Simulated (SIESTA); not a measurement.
CuO:

```
CELL_PARAMETERS angstrom
2.55255 0.00000 0.00000
0.00000 2.55255 0.00000
0.00000 0.00000 2.55255
ATOMIC_POSITIONS crystal
Cu 0.00000 0.00000 0.00000
O 0.50000 0.50000 0.50000
```

Measurements of this composition are mostly on another form, of space group No. 15.

```yaml
Program: SIESTA 5.4.2
Task: single point
Functional: PBE
Potentials_or_basis: PseudoDojo 0.4 standard (PBE files)
Basis: DZP (energy shift 0.003 Ry; two zetas on semicore shells)
Grid_cutoff: 800 Ry
Energy_shift: 0.003 Ry
k_mesh: 10 × 10 × 10
Occupations: fermi-dirac, width 0.05 eV
Spin: no spin polarisation
```

On this cell: pressure 23.1 GPa; largest force zero by symmetry; band gap on the k mesh none (metal or under the smearing width).

The same run follows on a disturbed copy (atoms moved at random, drawn with an rms of 0.05 Å):

```
Cu O
1.0
     2.55255    0.00000    0.00000
     0.00000    2.55255    0.00000
     0.00000    0.00000    2.55255
Cu O
1 1
Direct
  0.01289 0.00275 0.99633
  0.48376 0.50227 0.50036
```

What does the disturbed cell give?

The energy (extrapolated to zero smearing) moves by +4.7 meV/atom; pressure 23.7 GPa; largest force 0.241 eV/Å; band gap on the k mesh none (metal or under the smearing width).

Forces on the atoms (eV/Å):
```
Cu  -0.236 -0.005  0.036
O    0.238  0.005 -0.034
```

Stress tensor (GPa, compression positive):
```
23.56 -0.01 -0.05
-0.01 23.77  0.01
-0.05  0.01 23.74
```

Caveats: short orbitals over semicore shells can move pressures by several GPa; the basis of atomic orbitals isn't converged, which shifts pressures, moduli and gaps; an odd number of electrons without spin polarisation forces a metal; a magnetic or distorted state may lie lower; the run has no spin polarisation; semilocal functionals often make such compounds metallic where correlation or magnetic order opens a gap, which also shifts bond lengths; so large a pressure means that the cell lies far from this level's equilibrium, or that cutoff or potentials fall short (some runs).

Two timed runs behind this (PBE single point; inputs of 2 atoms) took 34 s of wall time each, on one thread of Intel Xeon 6975P-C (Granite Rapids). Launch command of the longer: `siesta CuO.fdf > CuO.out 2>&1`. The hosts were shared, so the times are rough.
